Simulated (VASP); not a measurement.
# BN: relaxation of the cell, by functional

BN, F-43m (no. 216), 2 atoms in the cell.

| Functional | Volume (A^3) | Pressure left (GPa) | Ionic steps | SCF steps in all | Time (s) |
|---|---|---|---|---|---|
| mTASK | 12.778 | -0.22 | 3 | 48 | 48 |
| XLYP | 12.146 | -0.01 | 3 | 26 | 8.0 |
| MVS | 11.548 | 0.07 | 3 | 52 | 43 |

## Input of the first row

INCAR:
```
PREC = Accurate
ENCUT = 600
EDIFF = 1E-7
ISMEAR = 0
SIGMA = 0.02
LREAL = F
LASPH = T
ALGO = Normal
NELM = 100
ISIF = 3
LWAVE = F
LCHARG = F
IBRION = 2
NSW = 40
EDIFFG = -0.01
GGA_COMPAT = F
METAGGA = LIBXC
LMIXTAU = T
LIBXC1 = MGGA_X_MTASK
LIBXC2 = LDA_C_PW
```

KPOINTS:
```
k-points
0
Gamma
  11 11 11
```

POSCAR:
```
BN
1.0
    0.0000000000      1.8130010000      1.8130010000
    1.8130010000      0.0000000000      1.8130010000
    1.8130010000      1.8130010000      0.0000000000
N B
1 1
Direct
    0.2500000000      0.2500000000      0.2500000000
    0.0000000000      0.0000000000      0.0000000000
```

Commands:
```
cat potpaw_PBE.64/N/POTCAR potpaw_PBE.64/B/POTCAR > POTCAR
mpirun -np 1 vasp_std > vasp.out
```

Changes of the last row against the first:
```
- LIBXC1 = MGGA_X_MTASK
- LIBXC2 = LDA_C_PW
+ LIBXC1 = MGGA_X_MVS
+ LIBXC2 = GGA_C_REGTPSS
```

VASP 6.6.1 took 48 s on 1 core (Intel Xeon 6975P-C (Granite Rapids)), a shared host.
